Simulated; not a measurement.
# One input, then a changed one: LiPt

First run: DFT, PBE, PAW with the program's default frozen-core files, scalar-relativistic.

Command: `dft run input.yaml --threads 1 --pin off --max-ram 2048MiB --backend cpu --events-out ev --progress --plain --runs-dir out` It took 18 s on 1 thread of Arm Neoverse N1, with other jobs on the host, peak memory 0.41 GiB.

```yaml
crystal:
  lattice:
    - [2.7556953356, 0.0, 0.0]
    - [-1.3778476678, 2.3865021657, 0.0]
    - [0.0, 0.0, 4.2431196037]
  atoms:
    - { symbol: Li, position: [0.0, 0.0, 0.5] }
    - { symbol: Pt, position: [0.6666666667, 0.3333333333, 0.0] }
kpoints:
  mp_grid: { grid: [17, 17, 10] }
scf:
  occupations: { method: fermi_dirac, width: 0.05 }
hamiltonian:
  xc: pbe
  pseudopotentials: { kind: paw }
output:
  forces: true
  stress: true
  eigenvalues: true
  efg: { contact_densities: true }
  populations: true
```

The cell comes from a relaxation on PAW files under the same functional, begun from a database entry that needn't be the ground state.

It converges in 6 SCF iterations at a pressure of 0.02 GPa, cutoff 420 eV.

The input is then changed:

```diff
 kpoints:
-  mp_grid: { grid: [17, 17, 10] }
+  mp_grid: { grid: [17, 17, 10], shift: [0.5, 0.5, 0.5] }
 scf:
```

Problem. What does the second run give?

Solution. It converges in 6 SCF iterations at a pressure of 0.16 GPa, cutoff 420 eV, free energy +4.0 meV/atom against the first run's.
